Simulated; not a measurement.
# La2O3-type Th₂N₃

The computed numbers are results of r²SCAN, scalar-relativistic (no spin polarisation) in a plane-wave PAW code at 500 eV, Γ-centred 8×8×6 mesh, 0.05 eV Gaussian smearing. The datasets are the program's generated set soft_2.

```
Th N
1.0
     3.90992    0.00000    0.00000
    -1.95496    3.38609    0.00000
     0.00000    0.00000    6.14298
Th N
2 3
Direct
  0.33333 0.66667 0.24919
  0.66667 0.33333 0.75081
  0.00000 0.00000 0.00000
  0.33333 0.66667 0.64171
  0.66667 0.33333 0.35829
```

The start was a prototype's sites filled with these elements; the Crystallography Open Database holds the compound in this structure.

Which orbitals carry the states at the Fermi level, and how many states are there?

Within 0.1 eV of it: N 2p 78 %, Th 5f 12 % (shares among the projected shells). The Fermi level sits on a steep edge: the density of states is 5.5, 3.3 and 2.9 states/eV per cell at −0.1, 0 and +0.1 eV.

Density of states (tetrahedra, averaged over 0.4 eV; states/eV per cell of 5 atoms; energy in eV from the Fermi level; projections on Löwdin-orthogonalised atomic orbitals, summed over sites):

```
    E  total  N 2p  Th 5f  Th 6d  Th 6p  Th 7s
-4.05    0.2   0.1    0.0    0.1    0.0    0.0
-3.65    0.8   0.4    0.0    0.2    0.0    0.1
-3.25    3.5   2.0    0.1    1.0    0.1    0.2
-2.85    3.3   1.9    0.1    1.0    0.1    0.1
-2.45    6.8   4.1    0.3    1.9    0.2    0.2
-2.05    4.8   3.1    0.3    1.2    0.2    0.1
-1.65    4.5   3.0    0.4    0.7    0.1    0.1
-1.25    4.0   2.7    0.3    0.7    0.2    0.0
-0.85    5.2   3.7    0.5    0.7    0.2    0.0
-0.45    6.3   4.6    0.8    0.5    0.3    0.0
-0.05    4.4   3.4    0.6    0.2    0.2    0.0
 0.35    1.3   1.0    0.1    0.0    0.1    0.0
 0.75    0.0   0.0    0.0    0.0    0.0    0.0
 1.15    0.0   0.0    0.0    0.0    0.0    0.0
 1.55    0.0   0.0    0.0    0.0    0.0    0.0
 1.95    0.0   0.0    0.0    0.0    0.0    0.0
 2.35    0.0   0.0    0.0    0.0    0.0    0.0
 2.75    0.1   0.0    0.0    0.0    0.0    0.0
 3.15    2.6   0.2    1.1    1.2    0.0    0.0
 3.55    2.4   0.2    1.2    0.9    0.0    0.0
 3.95    5.6   0.3    3.3    1.8    0.0    0.1
 4.35    4.8   0.1    3.6    0.8    0.0    0.1
 4.75    4.6   0.1    3.8    0.5    0.0    0.1
```

With 39 valence electrons in the calculation's cell and no magnetic order, the bands, two electrons each, can't all be full or empty: band theory demands a metal. (Only strong correlation, outside this picture, could make a Mott insulator of it.) A formal count (Th⁴⁺, N³⁻) falls 1 electron a formula unit short of closing the anions' shells, so the anion bands keep holes, which fits the metal found.

No spin–orbit coupling, a notable omission for heavy elements. Spin polarisation wasn't tried.

Run time: the r2SCAN single point behind this (5 atoms in its input) took 19 s of wall time on 8 threads (processor not recorded). The program was a development build.
